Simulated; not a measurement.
An input:

```yaml
crystal:
  lattice:
    - [-1.9343387524, 1.9343387524, 1.9343387524]
    - [1.9343387524, -1.9343387524, 1.9343387524]
    - [1.9343387524, 1.9343387524, -1.9343387524]
  atoms:
    - { symbol: Pb, position: [0.0, 0.0, 0.0] }
hamiltonian:
  xc: lda
  pseudopotentials:
    kind: paw_fr
    paw:
      Pb: "pseudopotentials/Pb.paw"
basis:
  ecutwfc: 420
  fft_grid_basis: typed
kpoints:
  mp_grid: { grid: [11, 11, 11], shift: [0, 0, 0] }
magnetization:
  noncollinear: true
  spin_orbit: true
scf:
  occupations: { method: fermi_dirac, width: 0.1 }
```

Output

```
Warning: the record states the generating functional pbe (its physics header spells it `PBE`), which answers neither for hamiltonian.xc's functional nor for the lda family's — results may be inconsistent (PPs are generated against a specific XC)
Engine: dft, aarch64-unknown-linux-gnu
Pseudopotentials: kind: paw_fr
Pseudopotential: Pb, paw_fr, valence charge 14, recommended cutoff 420 eV (normal) 
Functional definition: SPW92
  exchange = slater_x
  correlation = pw_c
non-collinear run that drives no moment, with spin-orbit: no starting moment large enough to seed its density (crystal.atoms[].spin), no starting occupations that ask for one, no magnetisation constraint and no magnetic field, so the semilocal B_xc is pinned to zero
Crystal: 1 atoms, lattice volume = 28.951 Å³
Basis set: ecut = 420 eV, 555 PW (Γ)
Bands: 22, of which v1, the nominal top of the filled ones, is band 14 counted from 1 (13 counted from 0)
Symmetry: 48 space group operations + 48 with time reversal
Magnetic group: BNS 229.141 (UNI 1643), of the structure as read, at distance tolerance 3.1e-5 Å
k-points: 56 of 1331
Projection manifold: j_resolved (fully-relativistic pseudo-atomic orbitals)
Non-local potential: Pb, projectors of the file, l = 0: 2, l = 1: 4, l = 2: 4, l = 3: 4
PAW form: soft (Blöchl's): semilocal exchange-correlation on the pseudo side does not see the compensation charge
PAW frozen core: Pb, regenerated for the run's functional, and the local potential with it (the file was generated under x = pbe(κ = 0.804, μ = 0.2195149727645171), c = pbe(β = 0.06672455060314922))
PAW one-centre angular grid: Pb, 590 points (default); XC on 64 Gauss nodes
Initial density: superposition of atomic densities (chi_scale 0.1, normalization cell)
Initial wavefunctions: pseudopotential atomic-orbital guess
Functional: x = slater, c = lda
SCF iter   1: F=—  HF=-11639.239603 eV  |F-HF|=—  |Δ(HF+E_count)|=         —  Δρ=9.62e-3  dr2=3.10e-2  dr2_m=0.00e0 (ungated)  ethr=3.10e-3  |M|=0.00e0 ∫|m|=0.00e0 μB  |m|>n=0.0e0 m-floor=0.0e0 τ_xc=0.0e0  β_m=0.30  ⟨swp⟩=10.5  Hψ=4362  notcnv=0  defer=6
spin=Noncollinear: Kerker preconditioning applied to the charge; magnetization (m_x, m_y, m_z) channels mix plain (no charge-response kernel on spin).
SCF iter   2: F=—  HF=-11639.231007 eV  |F-HF|=—  |Δ(HF+E_count)|=   8.60e-3  Δρ=6.83e-3  dr2=1.65e-2  dr2_m=0.00e0 (ungated)  ethr=2.21e-4  |M|=0.00e0 ∫|m|=0.00e0 μB  |m|>n=0.0e0 m-floor=0.0e0 τ_xc=0.0e0  β_m=0.64  ⟨swp⟩=1.4  Hψ=869  notcnv=0  defer=44
SCF iter   3: F=—  HF=-11639.224495 eV  |F-HF|=—  |Δ(HF+E_count)|=   6.51e-3  Δρ=1.93e-3  dr2=5.06e-4  dr2_m=0.00e0 (ungated)  ethr=1.18e-4  |M|=0.00e0 ∫|m|=0.00e0 μB  |m|>n=0.0e0 m-floor=0.0e0 τ_xc=0.0e0  β_m=0.82  ⟨swp⟩=2.0  Hψ=1112  notcnv=0  defer=44
SCF iter   4: F=—  HF=-11639.224564 eV  |F-HF|=—  |Δ(HF+E_count)|=   6.88e-5  Δρ=6.79e-4  dr2=1.79e-4  dr2_m=0.00e0 (ungated)  ethr=3.61e-6  |M|=0.00e0 ∫|m|=0.00e0 μB  |m|>n=0.0e0 m-floor=0.0e0 τ_xc=0.0e0  β_m=0.79  ⟨swp⟩=2.0  Hψ=1006  notcnv=0  defer=92
SCF iter   5: F=—  HF=-11639.224496 eV  |F-HF|=—  |Δ(HF+E_count)|=   6.78e-5  Δρ=2.55e-4  dr2=2.34e-5  dr2_m=0.00e0 (ungated)  ethr=1.28e-6  |M|=0.00e0 ∫|m|=0.00e0 μB  |m|>n=0.0e0 m-floor=0.0e0 τ_xc=0.0e0  β_m=0.90  ⟨swp⟩=2.0  Hψ=947  notcnv=0  defer=92
SCF iter   6: F=—  HF=-11639.224486 eV  |F-HF|=—  |Δ(HF+E_count)|=   9.63e-6  Δρ=5.02e-5  dr2=8.87e-7  dr2_m=0.00e0 (ungated)  ethr=1.67e-7  |M|=0.00e0 ∫|m|=0.00e0 μB  |m|>n=0.0e0 m-floor=0.0e0 τ_xc=0.0e0  β_m=0.95  ⟨swp⟩=2.7  Hψ=1021  notcnv=0  defer=92
SCF iter   7: F=-11639.224486 eV  HF=-11639.224486 eV  |F-HF|=1.43e-9  |Δ(HF+E_count)|=   3.82e-7  Δρ=4.02e-6  dr2=6.06e-9  dr2_m=0.00e0 (ungated)  ethr=7.14e-10  |M|=0.00e0 ∫|m|=0.00e0 μB  |m|>n=0.0e0 m-floor=0.0e0 τ_xc=0.0e0  ⟨swp⟩=1.4  Hψ=1797  notcnv=0
SCF 1 converged in 7 iterations: F = -11639.224486 eV  dr2 = 6.06e-9
SCF converged after 7 iterations
Magnetization: |M| = 0.0000 μB,  M = (+0.0000, +0.0000, +0.0000) μB
Absolute magnetization: 0.0000 μB (∫|m|)
  site 0: m = (+0.0000, +0.0000, +0.0000) μB, |m| = 0.0000 μB  (R = 1.38 Å)
Free energy (F): -11639.224486 eV
Harris-Foulkes:  -11639.224486 eV  (|F-HF|=1.43e-9)
Internal energy: -11639.207894 eV  (E = F + TS)
E sigma→0 (E₀):  -11639.216190 eV
Entropy (-TS):   -0.016592 eV (-16.592 meV/atom)
Fermi energy:    11.219454 eV
--- Per-component energies (eV) ---
  E_band       = -31.018655
  E_kinetic    = 291.364008
  E_local      = -989.798536  (includes V_loc(G=0)·N_el)
  E_nonlocal   = 354.657885
  E_hartree    = 392.616068
  E_xc         = -219.704832
  E_vxc        = -134.333620  (∫ρ·V_xc dr)
  E_paw        = -10140.824727  (= ΣΔE_a)
  E_vpaw       = -338.142439  (= ΣTr[D̂ρ^β])
  E_aug_tail   = 0.000045  (compensation charges beyond the density's cutoff)
  E_ewald      = -1327.471675
  E_core_change = -0.046131  (= ΣΔE_core)
  E_smearing   = -0.016592  (= −TS)
  E_closure    = 0.000000  (closes the sum)
  Σ components = -11639.224486   (vs F -11639.224486, Δ=0.00e0)
```

Cost: the run behind this took 1.9 s of wall time on 2 threads (processor not recorded). The program was a development build.
